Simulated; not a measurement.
Theory: DFT PBE, scalar-relativistic, plane waves, PAW. Settings: cutoff 420 eV, Γ-centred meshes spaced at most about 0.3 Å⁻¹, and about 0.25 Å⁻¹ or finer for metals (2π included), Gaussian smearing. Cells run with spin keep no moment; the others have no spin polarisation.

These are static total energies at zero pressure.

Question: Order these relaxed structures of Sc₂SbP₃ by energy, lowest first, with the energy over the lowest of them.
A.

```
CELL_PARAMETERS angstrom
5.04251 0.00000 0.00000
-2.52126 4.36694 0.00000
0.00000 0.00000 5.39748
ATOMIC_POSITIONS crystal
Sc 0.33333 0.66667 0.00000
Sc 0.66667 0.33333 0.00000
Sb 0.00000 0.00000 0.50000
P 0.33333 0.66667 0.50000
P 0.66667 0.33333 0.50000
P 0.00000 0.00000 0.00000
```

B.

```
CELL_PARAMETERS angstrom
4.38709 0.00000 0.00000
-2.19354 3.79933 0.00000
0.00000 0.00000 7.09029
ATOMIC_POSITIONS crystal
Sc 0.33333 0.66667 0.28506
Sc 0.33333 0.66667 0.71494
Sb 0.66667 0.33333 0.00000
P 0.66667 0.33333 0.50000
P 0.00000 0.00000 0.00000
P 0.00000 0.00000 0.50000
```

C.

```
CELL_PARAMETERS angstrom
6.24339 0.00000 0.00000
-3.12169 5.40693 0.00000
0.00000 0.00000 3.76093
ATOMIC_POSITIONS crystal
Sc 0.33333 0.66667 0.50000
Sc 0.66667 0.33333 0.50000
Sb 0.00000 0.00000 0.00000
P 0.50000 0.00000 0.00000
P 0.00000 0.50000 0.00000
P 0.50000 0.50000 0.00000
```

Answer: C (0 meV/atom), B (357 meV/atom), A (474 meV/atom). Forms: C P6/mmm; B P-6m2; A P6/mmm. Counting P atoms around Sb and Sc (those within 1.25 times the shortest such distance or 1.15 times the sum of covalent radii; a plus sign parts nearer from farther groups; the shortest distance is added where it is long for a bond): C has Sc 6, Sb 6 from 3.1 Å; B has Sc 6+3, Sb 3; A has Sc 5, Sb 8. All come from invented guesses. The lowest form computed isn't among them: it has space group P-4m2 (No. 115), 19.4 Å³/atom and lies 28 meV/atom below the best shown.

These runs have no spin–orbit coupling, which can matter for Sb. Cells relaxed within their symmetry can be saddle points. Some structure types and database cells were kept out of the candidates from the start, so a known form may be missing.
